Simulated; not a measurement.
Theory: DFT PBE, scalar-relativistic, plane waves, PAW. Settings: cutoff 420 eV, Γ-centred meshes spaced at most about 0.3 Å⁻¹, and about 0.25 Å⁻¹ or finer for metals (2π included), Gaussian smearing. No spin polarisation.

These are static total energies at zero pressure.

Two forms of ScGa₃P₂ were relaxed alike.

A.

```yaml
crystal:
  lattice:
    - [3.54884, 0.00000, 0.00000]
    - [0.00000, 3.54884, 0.00000]
    - [0.00000, 0.00000, 8.87720]
  atoms:
    - { symbol: Sc, position: [0.00000, 0.00000, 0.00000] }
    - { symbol: Ga, position: [0.50000, 0.50000, 0.19699] }
    - { symbol: Ga, position: [0.50000, 0.50000, 0.50000] }
    - { symbol: Ga, position: [0.50000, 0.50000, 0.80301] }
    - { symbol: P, position: [0.00000, 0.00000, 0.28917] }
    - { symbol: P, position: [0.00000, 0.00000, 0.71083] }
```

B.

```yaml
crystal:
  lattice:
    - [1.92347, -7.55036, 0.00000]
    - [1.92347, 7.55036, 0.00000]
    - [0.00000, 0.00000, 3.83581]
  atoms:
    - { symbol: Sc, position: [0.00000, 0.00000, 0.00000] }
    - { symbol: Ga, position: [0.50000, 0.50000, 0.50000] }
    - { symbol: Ga, position: [0.32178, 0.67822, 0.00000] }
    - { symbol: Ga, position: [0.67822, 0.32178, 0.00000] }
    - { symbol: P, position: [0.12615, 0.87384, 0.50000] }
    - { symbol: P, position: [0.87384, 0.12615, 0.50000] }
```

Question: Which would you expect to be lower, and how large is the difference?

Answer: B is lower, by 129 meV/atom. A has space group P4/mmm (No. 123), 18.6 Å³/atom and no gap on its mesh; B has space group Cmmm (No. 65), 18.6 Å³/atom and no gap. Counting P atoms around Ga and Sc (those within 1.25 times the shortest such distance or 1.15 times the sum of covalent radii; the shortest distance is added where it is long for a bond; a slash parts the counts of unlike sites), A has Sc 2, Ga 4/8 from 3.1 Å and B has Sc 4, Ga 4 from 2.7 Å/4+2 from 2.8 Å. Both come from invented guesses. Shaken at random and relaxed again, B falls into a cell with space group Pmmm (No. 47), 64 meV/atom lower and the lowest form computed, so it is a saddle point or a shallow minimum.

Cells without such a test can be saddle points. Some types were kept out of the candidates beforehand, so the set may lack a known form.
